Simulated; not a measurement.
**Mg started on a Hf site in monoclinic HfO2, 96 atoms, charge −2 (first site at 0.639, 0.521, 0.604 in fractions of the cell)**

All numbers come from an electronic-structure code (PAW, plane waves, no spin–orbit coupling) at the single k point (¼, ¼, ¼) without its symmetry partners. The atoms were relaxed with PBEsol in a fixed cell; other functionals are single points on those atoms unless said otherwise. The valence top and gap of the host come from its small cell on a dense mesh, with the band extrema sought between the mesh points, lined up by the mean potential, PBEsol gap 3.97 eV, HSE06 (atoms relaxed with HSE06) gap 5.67 eV. The charge correction uses an assumed dielectric constant of 18.

Cell: a = 10.192 Å, b = 10.353 Å, c = 10.541 Å, α = 90.00°, β = 99.61°, γ = 90.00°.

Nearest atoms after relaxation, from the placed atom (for vacancies from the middle of the vacant sites): O at 2.02 Å, O at 2.07 Å, O at 2.15 Å, O at 2.19 Å, O at 2.25 Å, O at 2.26 Å, O at 2.45 Å, Hf at 3.17 Å.

Chemical potentials μ are those of reference phases of the elements at zero temperature by the same functional (the usual solids, diamond for C, grey Sn, and the molecules H2, N2, O2, F2, Cl2, Br2 and S8).

| functional | E(defect) − E(host) − Σ nμ + q·E_VBM (eV) | monopole (eV) | alignment (eV) | formation energy at E_F = VBM (eV) | moment (μB) | wall time, shared host |
| --- | --- | --- | --- | --- | --- | --- |
| PBEsol | 6.89 | 0.44 | 0.47 | 7.80 | 0 (no spin) | 7.7 s on NVIDIA GB200 (relaxation) |
| HSE06 (atoms relaxed with HSE06) | 9.22 | 0.44 | 0.48 | 10.14 | 0 (no spin) | 89 s on NVIDIA GB200 (relaxation) |

HSE06 (atoms relaxed with HSE06) one-electron levels near the gap (the ten most localised at most), from the host's valence top, not corrected for the charge's images:

```csv
level (eV),spin,filling,atoms sharing it,element of the atom with most weight
-0.21,both,2.00,21.7,O
-0.09,both,2.00,15.2,O
5.84,both,0.00,52.7,spread
5.93,both,0.00,57.9,spread
```

All elements are taken at their own reference at once; growth conditions shift these energies, within the limits that competing phases set.

One k point and a cell of this size can leave errors of several tenths of an eV in such numbers.
